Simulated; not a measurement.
Polymorphs of Sc2Ta3O

Theory: DFT PBE, scalar-relativistic, plane waves, PAW. Settings: cutoff 420 eV, Γ-centred meshes spaced at most about 0.3 Å⁻¹, and about 0.25 Å⁻¹ or finer for metals (2π included), Gaussian smearing. No spin polarisation.

Formation energies are uncorrected and refer to the elements' standard structures at the same level (O₂ as a molecule).

These are static total energies at zero pressure. Larger cells and other orderings weren't all tried, so the list isn't exhaustive. Spin–orbit coupling, which can matter for Ta, is left out. A magnetic state wasn't ruled out in cells without spin, among them P-4m2, R-3m, I4/mmm, P6/mmm.

Invented guesses were relaxed alike, and ends that match in structure were merged. ΔE counts from the first row. Coordination counts Sc or Ta atoms around O (for each partner element, those within 1.25 times its shortest distance or 1.15 times the sum of covalent radii, where it is the nearest in units of that sum or under 1.3; a plus sign parts groups by distance over the sum of covalent radii; the shortest distance is added where it exceeds 1.18 times the sum of covalent radii). The ends were matched against large subsets of the Crystallography Open Database and the Materials Project, so a missing match doesn't prove that a structure is unreported.

| # | reached from | type and space group | atoms | Å³/atom | coordination | ΔE (meV/atom) | gap on mesh (eV) | in databases |
| --- | --- | --- | --- | --- | --- | --- | --- | --- |
| 1 | Hf2GaSb3 type (P-4m2) | P-4m2 (No. 115) | 6 | 18.3 | O 4 | 0 | 0.00 | no match |
| 2 | Nd2Al3Ga type (R-3m) | R-3m (No. 166) | 6 | 17.0 | O 6 | 290 | 0.00 | no match |
| 3 | random cell | I4/mmm (No. 139) | 6 | 18.8 | O 2+4 | 552 | 0.00 | no match |
| 4 | LaNi2Rh3 type (P6/mmm) | P6/mmm (No. 191) | 6 | 21.6 | O 6 from 3.0 Å | 1220 | 0.00 | no match |

The lowest: Space group P-4m2 (No. 115), tetragonal, a = 2.982 Å, c = 12.368 Å. Around Sc lie 4 Sc at 2.98 Å, 4 Ta at 3.03 Å, 2 O at 3.25 Å and 2 Ta at 3.25 Å; around Ta on a site of symmetry 2mm lie 8 Ta at 2.98–3.08 Å and 4 Sc at 3.03 Å; Ta on a site of symmetry -4m2 has 4 O at 2.11 Å, 4 Ta at 2.98 Å and 4 Sc at 3.25 Å; O is surrounded by 4 Ta at 2.11 Å, 4 O at 2.98 Å and 4 Sc at 3.25 Å. Its energy over the elements is −0.26 eV/atom. A negative formation energy is needed for stability but isn't enough: competing phases decide. An observed structure of this formula, if there is one, may be missing.

```
CELL_PARAMETERS angstrom
2.98234 0.00000 0.00000
0.00000 2.98234 0.00000
0.00000 0.00000 12.36756
ATOMIC_POSITIONS crystal
Sc 0.50000 0.00000 0.76667
Sc 0.00000 0.50000 0.23333
Ta 0.50000 0.00000 0.40931
Ta 0.00000 0.50000 0.59069
Ta 0.00000 0.00000 0.00000
O 0.50000 0.50000 0.00000
```

The second: Space group R-3m (No. 166), trigonal, a = 5.964 Å, c = 9.925 Å. Sc is surrounded by 1 Sc at 2.35 Å, 3 Ta at 2.74 Å, 6 Ta at 3.20 Å, 3 O at 3.48 Å and 3 Sc at 3.58 Å; around Ta lie 2 O at 2.39 Å, 2 Sc at 2.74 Å, 4 Ta at 2.98 Å, 4 Sc at 3.20 Å and 4 Ta at 3.73 Å; O has 6 Ta at 2.39 Å. Counting Sc or Ta atoms around O, the first has O 4 and the second has O 6. Cells relaxed within their symmetry can be saddle points.

```
Sc Ta O
1.0
     2.98220    1.72177    3.30824
    -2.98220    1.72177    3.30824
     0.00000   -3.44355    3.30824
Sc Ta O
2 3 1
Direct
  0.11820 0.11820 0.11820
  0.88180 0.88180 0.88180
  0.00000 0.50000 0.50000
  0.50000 0.50000 0.00000
  0.50000 0.00000 0.50000
  0.50000 0.50000 0.50000
```

Some types were kept out of the candidates beforehand, so the set may lack a known form.
